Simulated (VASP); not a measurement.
## BiS2: single point with PBE

The system is BiS2, a sheet with vacuum.

```
Bi S
1.0
     5.13003    0.00000    0.00000
     0.00000    5.13003    0.00000
     0.00000    0.00000   23.80000
Bi S
1 2
Direct
  0.00000 0.00000 0.29412
  0.00000 0.50000 0.29412
  0.50000 0.00000 0.29412
```

The cell was built by a generator and needn't be a form met in nature.

The cell isn't the ideal one: species swapped into a sheet of the CuS2 type.

```
Program                : VASP 6.6.1
Task                   : single point
Functional             : PBE
Potentials or basis    : VASP PAW PBE potentials, release 64 (Bi_d, S)
Cutoff                 : 520 eV
k mesh                 : 4 × 4 × 1
Occupations            : gaussian, width 0.1 eV
Spin                   : no spin polarisation
Dipole correction      : yes
Further INCAR settings : ALGO = Fast; EDIFF = 1e-06; NBANDS = 20
```

```
Band gap on the k mesh : none (metal or under the smearing width)
```

Levels at points of the mesh, in eV from the Fermi level:
```csv
k point,band 11,band 12,band 13,band 14,band 15,band 16
"(0.00, 0.00, 0.00)",-2.71,-0.71,-0.44,-0.44,2.29,4.33
"(0.50, 0.00, 0.00)",-1.25,-1.15,-0.86,0.19,1.33,2.88
"(0.50, 0.50, 0.00)",-1.11,-1.10,-0.41,0.52,1.39,2.02
```

Wall time 110 s on 1 thread of Intel(R) Xeon(R) Platinum 8488C (Sapphire Rapids), with other jobs on the host, peak memory 0.6 GiB.

Caveat: spin-orbit coupling is left out, which moves the levels of the heavy elements.
